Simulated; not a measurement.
# Forms of Ga₂P: one energy to predict

Theory: DFT PBE, scalar-relativistic, plane waves, PAW. All cells share a 420 eV cutoff and Γ-centred k meshes spaced at most about 0.3 Å⁻¹ (about 0.25 or finer for metals, 2π included). No spin polarisation.

These are static total energies at zero pressure. Rows are sorted by volume; energies count from the lowest form computed. Coordination counts P atoms around Ga (those within 1.25 times the shortest such distance or 1.15 times the sum of covalent radii; the shortest distance is added where it is long for a bond; a slash parts the counts of unlike sites). The table shows 6 of 8 forms computed.

```
row                       form    source  atoms                  coordination  V (Å³/atom)  gap on mesh (eV)  ΔE (meV/atom)
  1       Ni2In type, P6_3/mmc  invented      6  Ga 5 from 2.7 Å/6 from 3.0 Å         17.6                 0             73
  2                     P4/nmm  invented      6             Ga 4 from 3.1 Å/5         18.1                 0              6
  3                   P6_3/mmc  invented      6               Ga 3 from 2.9 Å         18.1                 0              ?
  4                      P-4m2  invented      3                          Ga 2         20.1                 0              0
  5                      F-43m  invented      3  Ga 4 from 2.7 Å/6 from 3.1 Å         20.4                 0            193
  6  anti-fluorite type, Fm-3m  invented      3               Ga 4 from 2.7 Å         20.8                 0            104
```

The cell of row 3:

```
CELL_PARAMETERS angstrom
2.85379 0.00000 0.00000
-1.42690 2.47146 0.00000
0.00000 0.00000 15.41222
ATOMIC_POSITIONS crystal
Ga 0.33333 0.66667 0.84582
Ga 0.33333 0.66667 0.65418
Ga 0.66667 0.33333 0.15418
Ga 0.66667 0.33333 0.34582
P 0.00000 0.00000 0.00000
P 0.00000 0.00000 0.50000
```

Question: How far above the lowest form does the open row lie?

Answer: 210 meV/atom, which puts it above row 5, the highest in the table. Counting P atoms around Ga, row 3 has Ga 3 from 2.9 Å and the lowest form (row 4) has Ga 2.

An observed structure of this formula, if there is one, may be missing.

The k mesh leaves some 4 meV/atom of noise in the energy of each metallic cell. In P-4m2, Fm-3m, F-43m an odd number of electrons in the primitive cell allows no gap without spin; a larger cell or a magnetic state could open one. Cells relaxed within their symmetry can be saddle points. Some structure types and database cells were kept out of the candidates from the start, so a known form may be missing.
